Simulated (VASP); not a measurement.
# Zn2SnN2 (P-6m2) in VASP: a series of runs, part 2 of 2

VASP 6.6.1. Earlier steps stand in the parts before.

**3. Equation of state, PBE, 15.94 Å³/atom (volume scaled by 0.97)**

INCAR

```
SYSTEM = Zn2SnN2
PREC = Accurate
ENCUT = 520
EDIFF = 1E-6
ISMEAR = 0
SIGMA = 0.1
LREAL = .FALSE.
LASPH = .TRUE.
NELM = 100
ALGO = Normal
ISIF = 4
LWAVE = .FALSE.
LCHARG = .FALSE.
GGA = PE
IBRION = 2
NSW = 30
EDIFFG = -0.02
KPAR = 2
```

KPOINTS

```
Automatic mesh
0
G
  10 10 4
  0 0 0
```

POSCAR

```
Zn2SnN2
1.0
    3.3442813233      0.0000000000      0.0000000000
   -1.6721411566      2.8962325652      0.0000000000
    0.0000000000      0.0000000000      8.2270447651
Zn Sn N
2 1 2
Direct
    0.6666670000      0.3333330000      0.2991900000
    0.6666670000      0.3333330000      0.7008100000
    0.3333330000      0.6666670000      0.0000000000
    0.3333330000      0.6666670000      0.2651870000
    0.3333330000      0.6666670000      0.7348130000
```

Potentials or basis: VASP PAW PBE potentials, release 64 (Zn, Sn_d, N).

On the command line:

```bash
cat potpaw_PBE.64/Zn/POTCAR potpaw_PBE.64/Sn_d/POTCAR potpaw_PBE.64/N/POTCAR > POTCAR
mpirun -np 2 vasp_std > vasp.out
```

It took 3.5 min on 2 MPI ranks of Intel Xeon Platinum 8259CL at 2.50GHz (Skylake/Cascade Lake), shared host; peak memory 0.26 GiB.

Results (log left out):

```yaml
Free_energy: -21.0402 eV
Pressure: 0.7 GPa
Largest_force: 0.011 eV/Å
Band_gap_on_the_k_mesh: none (metal or under the smearing width)
```

**4. Equation of state, PBE, 16.92 Å³/atom (volume scaled by 1.03)**

INCAR is that of step 3.

KPOINTS is that of step 3.

Changes to POSCAR since step 3:

```diff
@@ -2,5 +2,5 @@
 1.0
-    3.3442813233      0.0000000000      0.0000000000
-   -1.6721411566      2.8962325652      0.0000000000
-    0.0000000000      0.0000000000      8.2270447651
+    3.4118607696      0.0000000000      0.0000000000
+   -1.7059308897      2.9547580821      0.0000000000
+    0.0000000000      0.0000000000      8.3932924806
 Zn Sn N
```

On the command line:

```bash
cat potpaw_PBE.64/Zn/POTCAR potpaw_PBE.64/Sn_d/POTCAR potpaw_PBE.64/N/POTCAR > POTCAR
mpirun -np 2 vasp_std > vasp.out
```

Wall time 3.8 min (2 MPI ranks of Intel Xeon Platinum 8259CL at 2.50GHz (Skylake/Cascade Lake), shared host); peak memory 0.27 GiB.

Results (log left out):

```yaml
Free_energy: -21.0454 eV
Pressure: -0.2 GPa
Largest_force: 0.015 eV/Å
Band_gap_on_the_k_mesh: none (metal or under the smearing width)
```

**5. Equation of state, PBE, 15.44 Å³/atom (volume scaled by 0.94)**

INCAR is that of step 4.

KPOINTS is that of step 4.

Changes to POSCAR since step 4:

```diff
@@ -2,5 +2,5 @@
 1.0
-    3.4118607696      0.0000000000      0.0000000000
-   -1.7059308897      2.9547580821      0.0000000000
-    0.0000000000      0.0000000000      8.3932924806
+    3.3094425260      0.0000000000      0.0000000000
+   -1.6547217528      2.8660612818      0.0000000000
+    0.0000000000      0.0000000000      8.1413401495
 Zn Sn N
```

On the command line:

```bash
cat potpaw_PBE.64/Zn/POTCAR potpaw_PBE.64/Sn_d/POTCAR potpaw_PBE.64/N/POTCAR > POTCAR
mpirun -np 2 vasp_std > vasp.out
```

Run time: 3.9 min. Hardware: 2 MPI ranks of Intel Xeon Platinum 8259CL at 2.50GHz (Skylake/Cascade Lake), shared host; peak memory 0.26 GiB.

The run converged. Its results:

| Quantity | Value |
| --- | --- |
| Free energy | -21.0198 eV |
| Pressure | 2.1 GPa |
| Largest force | 0.013 eV/Å |
| Band gap on the k mesh | none (metal or under the smearing width) |

**6. Equation of state, PBE, 17.42 Å³/atom (volume scaled by 1.06)**

INCAR is that of step 5.

KPOINTS is that of step 5.

Changes to POSCAR since step 5:

```diff
@@ -2,5 +2,5 @@
 1.0
-    3.3094425260      0.0000000000      0.0000000000
-   -1.6547217528      2.8660612818      0.0000000000
-    0.0000000000      0.0000000000      8.1413401495
+    3.4446691358      0.0000000000      0.0000000000
+   -1.7223350777      2.9831709605      0.0000000000
+    0.0000000000      0.0000000000      8.4740021672
 Zn Sn N
```

Potentials or basis: VASP PAW PBE potentials, release 64 (Zn, Sn_d, N).

On the command line:

```bash
cat potpaw_PBE.64/Zn/POTCAR potpaw_PBE.64/Sn_d/POTCAR potpaw_PBE.64/N/POTCAR > POTCAR
mpirun -np 2 vasp_std > vasp.out
```

Wall time 5 min (2 MPI ranks of Intel Xeon Platinum 8259CL at 2.50GHz (Skylake/Cascade Lake), shared host); peak memory 0.27 GiB.

Results (log left out):

| Item | Value |
| --- | --- |
| Free energy | -21.0434 eV |
| Pressure | -0.3 GPa |
| Largest force | 0.004 eV/Å |
| Band gap on the k mesh | none (metal or under the smearing width) |

**7. Equation of state, PBE, 14.95 Å³/atom (volume scaled by 0.91)**

INCAR is that of step 6.

KPOINTS is that of step 6.

Changes to POSCAR since step 6:

```diff
@@ -2,5 +2,5 @@
 1.0
-    3.4446691358      0.0000000000      0.0000000000
-   -1.7223350777      2.9831709605      0.0000000000
-    0.0000000000      0.0000000000      8.4740021672
+    3.2738543643      0.0000000000      0.0000000000
+   -1.6369276667      2.8352410300      0.0000000000
+    0.0000000000      0.0000000000      8.0537920724
 Zn Sn N
```

On the command line:

```bash
cat potpaw_PBE.64/Zn/POTCAR potpaw_PBE.64/Sn_d/POTCAR potpaw_PBE.64/N/POTCAR > POTCAR
mpirun -np 2 vasp_std > vasp.out
```

Wall time 3 min (2 MPI ranks of Intel Xeon Platinum 8259CL at 2.50GHz (Skylake/Cascade Lake), shared host); peak memory 0.23 GiB.

It converged, with:

```yaml
Free_energy: -20.9722 eV
Pressure: 4.1 GPa
Largest_force: 0.017 eV/Å
Band_gap_on_the_k_mesh: none (metal or under the smearing width)
```

**8. Equation of state, PBE, 17.91 Å³/atom (volume scaled by 1.09)**

INCAR is that of step 7.

KPOINTS is that of step 7.

Changes to POSCAR since step 7:

```diff
@@ -2,5 +2,5 @@
 1.0
-    3.2738543643      0.0000000000      0.0000000000
-   -1.6369276667      2.8352410300      0.0000000000
-    0.0000000000      0.0000000000      8.0537920724
+    3.4768641713      0.0000000000      0.0000000000
+   -1.7384326002      3.0110526790      0.0000000000
+    0.0000000000      0.0000000000      8.5532030397
 Zn Sn N
```

On the command line:

```bash
cat potpaw_PBE.64/Zn/POTCAR potpaw_PBE.64/Sn_d/POTCAR potpaw_PBE.64/N/POTCAR > POTCAR
mpirun -np 2 vasp_std > vasp.out
```

Wall time 5.8 min (2 MPI ranks of Intel Xeon Platinum 8259CL at 2.50GHz (Skylake/Cascade Lake), shared host); peak memory 0.27 GiB.

The run converged. Its results:

```
Free energy            : -21.0411 eV
Pressure               : -0.2 GPa
Largest force          : 0.013 eV/Å
Band gap on the k mesh : none (metal or under the smearing width)
```
